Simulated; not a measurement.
The calculation used DFT PBE, scalar-relativistic, plane waves, PAW. All cells share a 420 eV cutoff and Γ-centred k meshes spaced at most about 0.3 Å⁻¹ (about 0.25 or finer for metals, 2π included). Spin is collinear.

Each guess is relaxed in cell and atoms at zero pressure, on a coarse mesh first where it starts far from rest and then on a converged one. The steps can't lower the symmetry of the start, but it can rise. Energies are static (0 K, no zero-point motion).

Two unrelaxed guesses for CaNbI6:

A.

Space group Fm-3m (No. 225). a = 10.722 Å, b = 10.722 Å, c = 10.722 Å, α = 90.00°, β = 90.00°, γ = 90.00°
```
atom  site  symmetry       x       y       z
  Ca    4a      m-3m  0.0000  0.0000  0.0000
  Nb    4b      m-3m  0.5000  0.0000  0.0000
   I   24d      m.mm  0.0000  0.7500  0.7500
```

B.

Space group Fm-3m (No. 225). a = 11.162 Å, b = 11.162 Å, c = 11.162 Å, α = 90.00°, β = 90.00°, γ = 90.00°
```
atom  site  symmetry       x       y       z
  Ca    4b      m-3m  0.5000  0.0000  0.0000
  Nb    4a      m-3m  0.0000  0.0000  0.0000
   I   24e      4m.m  0.0000  0.0000  0.7816
```

Question: Which guess leads to the lower structure, and by how much?

Answer: B ends lower, by 0.85 eV/atom. A: Fm-3m at 38.5 Å³/atom → Fm-3m at 34.1 Å³/atom; B: Fm-3m at 43.5 Å³/atom → Fm-3m at 51.7 Å³/atom. Counting I atoms around Ca and Nb (those within 1.25 times the shortest such distance or 1.15 times the sum of covalent radii; the shortest distance is added where it is long for a bond), the end of A has Ca 12, Nb 12 from 3.6 Å and the end of B has Ca 6, Nb 6. End of A. Conventional cell: a = 10.292 Å. Around Ca lie 12 I at 3.64 Å; Nb has 12 I at 3.64 Å; around I lie 2 Ca at 3.64 Å, 2 Nb at 3.64 Å and 8 I at 3.64 Å. End of B. Conventional cell: a = 11.829 Å. Around Ca lie 6 I at 3.11 Å; around Nb lie 6 I at 2.80 Å; I is surrounded by 1 Nb at 2.80 Å and 1 Ca at 3.11 Å.

Ends held by symmetry can be saddle points. Spin–orbit coupling, which can matter for I, is left out. The magnetic state reached may not be the lowest. Some types were kept out of the candidates beforehand, so the set may lack a known form.
